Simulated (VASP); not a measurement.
# ZrSe₂: vacuum levels of a slab or layer

ZrSe₂, sheet, 3 atoms in the cell. LDA; PAW potentials Se, Zr_sv (LDA set).

Crystal: single layer, 1T (octahedral); Vacuum (Å): 25; k-point spacing in the plane (1/Å): 0.13; In-plane mesh in multiples of three: yes; Dipole correction: yes; Starting cell: layer relaxed first with the same functional.

## Input

INCAR:
```
  PREC = Accurate
  ENCUT = 410
  EDIFF = 1E-7
  ISMEAR = 0
  SIGMA = 0.02
  LREAL = F
  LASPH = T
  ALGO = Normal
  NELM = 120
  LWAVE = F
  LCHARG = F
  GGA = CA
  KPAR = 4
  LVHAR = T
  LVACPOTAV = T
  LDIPOL = T
  IDIPOL = 3
  DIPOL = 0.5 0.5 0.5
  AMIN = 0.01
```

KPOINTS:
```
Automatic mesh
0
Gamma
  18 18 1
  0 0 0
```

POSCAR:
```
ZrSe2
1.0
    3.7157122351      0.0000000000      0.0000000000
   -1.8578561176      3.2179011888      0.0000000000
    0.0000000000      0.0000000000     28.1371339095
Se Zr
2 1
Direct
    0.0000000000      1.0000000000      0.4442527814
    0.3333333334      0.6666666666      0.5557472186
    0.6666666667      0.3333333333      0.5000000069
```

Commands:
```
cat potpaw_LDA.64/Se/POTCAR potpaw_LDA.64/Zr_sv/POTCAR > POTCAR
mpirun -np 4 vasp_std > vasp.out
```

## Result

- Ionisation potential, upper and lower face (eV): 5.68, 5.68
- Electron affinity, upper and lower face (eV): 5.40, 5.40
- Gap on the mesh (eV): 0.28

Ionisation potential: 5.68 eV on both faces.

Electron affinity: 5.40 eV on both faces.

Limits: Band edges are those on the mesh, and even and odd meshes hold different points.

VASP 6.6.1 took 53 s on 4 cores (AMD EPYC 9R45 (Zen 5)), a shared host.
